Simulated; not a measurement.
# Property card of a TiTe2 sheet

It was reached by relaxing an invented guess, and it needn't be the stable form of this composition.

The calculation used DFT PBE+D3(BJ), scalar-relativistic, plane waves, PAW. Plane waves to 420 eV, a k mesh through Γ of 12×12×1 on the computed 6-atom cell and Gaussian smearing (0.10 eV); no spin polarisation.

This is a two-dimensional sheet: the third axis spans vacuum and isn't periodic.

```
CELL_PARAMETERS angstrom
3.68506 0.00000 0.00000
-1.84253 3.19136 0.00000
0.00000 0.00000 43.64106
ATOMIC_POSITIONS crystal
Ti 0.00000 0.00000 0.20118
Ti 0.00000 0.00000 0.34876
Te 0.66667 0.33333 0.24091
Te 0.33333 0.66667 0.16070
Te 0.33333 0.66667 0.30903
Te 0.66667 0.33333 0.38924
```

The zero of energy is the elements' standard structures at the same level; no fitted shifts are applied.

```
Layer group                                       : p-3m1 (No. 72)
In-plane cell                                     : a = 3.685 Å, b = 3.685 Å, γ = 120.0°
Area per atom                                     : 1.96 Å²
Thickness between the outermost nuclei            : 9.97 Å
Formation energy                                  : −0.62 eV/atom
Band gap over mesh and path                       : none (metal or semimetal)
Density of states at the Fermi level              : 2.9 states/eV per cell
Löwdin character within 0.5 eV of the Fermi level : Ti 3d 70 %, Te 5p 26 %
Bader charges (e)                                 : Ti1 1.35, Ti2 1.35, Te3 -0.67, Te4 -0.67, Te5 -0.67, Te6 -0.67
```

Levels along Γ–M–K–Γ, in eV from the Fermi level, sorted by energy at each point. Points in fractions of the primitive reciprocal vectors: Γ (0.000 0.000 0.000), M (0.500 0.000 0.000), K (0.333 0.333 0.000).
```
point  k (1/Å, with 2π)  band 40  band 41  band 42  band 43  band 44  band 45  band 46
    Γ             0.000    -0.68     0.36     0.48     0.48     0.49     0.49     1.01
    -             0.141    -0.60     0.07     0.15     0.27     0.33     0.39     0.70
    -             0.281    -0.99    -0.74    -0.45    -0.08     0.02     0.33     0.56
    -             0.422    -1.38    -1.38    -0.60    -0.39    -0.25     0.19     0.38
    -             0.562    -1.61    -1.45    -0.89    -0.59    -0.41     0.00     0.18
    -             0.703    -1.75    -1.56    -1.18    -0.69    -0.46    -0.15     0.04
    -             0.844    -1.86    -1.66    -1.36    -0.75    -0.47    -0.23    -0.04
    M             0.984    -1.91    -1.70    -1.42    -0.77    -0.47    -0.27    -0.07
    -             1.066    -1.97    -1.73    -1.44    -1.03    -0.80    -0.03     0.13
    -             1.147    -2.13    -1.81    -1.53    -1.45    -1.26     0.22     0.42
    -             1.228    -2.21    -1.94    -1.93    -1.69    -1.56     0.42     0.67
    -             1.309    -2.39    -2.16    -2.10    -1.90    -1.66     0.61     0.86
    -             1.390    -2.53    -2.23    -2.17    -1.92    -1.76     0.79     1.02
    -             1.472    -2.63    -2.26    -2.17    -1.90    -1.83     0.98     1.14
    K             1.553    -2.67    -2.21    -2.21    -1.87    -1.87     1.13     1.13
    -             1.715    -2.53    -2.48    -2.01    -1.86    -1.84     0.99     1.00
    -             1.877    -2.29    -2.29    -2.05    -1.67    -1.52     0.83     0.85
    -             2.040    -1.90    -1.79    -1.69    -1.36    -1.02     0.60     0.69
    -             2.202    -1.42    -1.40    -1.19    -0.94    -0.54     0.45     0.60
    -             2.365    -1.02    -0.99    -0.65    -0.38    -0.20     0.41     0.63
    -             2.527    -0.58    -0.01     0.04     0.18     0.23     0.41     0.69
    Γ             2.689    -0.68     0.36     0.48     0.48     0.49     0.49     1.01
```

The last run used a 12×12×1 mesh for its 6-atom cell and Gaussian smearing of 0.10 eV. Spin–orbit coupling, which can matter for Te, is left out.

Time and hardware: one of the runs behind this, the PBE+D3(BJ) single point (6 atoms in its input), took 2.7 min of wall time on one thread of Intel Xeon 6975P-C (Granite Rapids), with a peak memory of 1.2 GiB. Command: `dft run input.yaml --threads 1 --pin off --max-ram 2560MiB --backend cpu --events-out ev --progress --plain --runs-dir out`. The host was shared with other jobs. The program was a development build.
